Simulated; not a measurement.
**Fe, beta-Sn type: geometry optimisation**

Level of theory: DFT, LDA (PW92), plane waves (420 eV) with PAW, scalar-relativistic. The PAW files were generated under PBE, with cores re-solved for the functional.

k-point mesh 14×14×10, Fermi-Dirac smearing 0.1 eV, no spin polarisation. Cell and atoms relax.

Starting structure:

```yaml
crystal:
  lattice:
    - [-2.24559, 2.24559, 1.22609]
    - [2.24559, -2.24559, 1.22609]
    - [2.24559, 2.24559, -1.22609]
  atoms:
    - { symbol: Fe, position: [0.00000, 0.00000, 0.00000] }
    - { symbol: Fe, position: [0.75000, 0.25000, 0.50000] }
```

**Question.** What cell does the relaxation end in?

**Answer.** Fddd with a = 2.376 Å, b = 4.180 Å, c = 7.875 Å; 9.78 Å³ per atom against 12.37 at the start (-20.9 %).

The cell has left the beta-Sn structure type; it ends in Fddd.

**Question.** How much energy does the relaxation gain?

**Answer.** 779.0 meV per atom.

The k-point mesh keeps fewer symmetry operations than the starting structure has, so the cell can leave it.

Spin polarisation is off here; a magnetic state may lie lower.

Timing: the run behind this (2 atoms in its input) took 2 min on 2 threads of Intel Xeon Platinum 8488C (Sapphire Rapids). Launch command: `dft run input.yaml --threads 2 --pin off --max-ram 5120MiB --backend cpu --events-out ev --progress --plain --runs-dir out`. The host was shared, so the time is rough. The program was a development build.
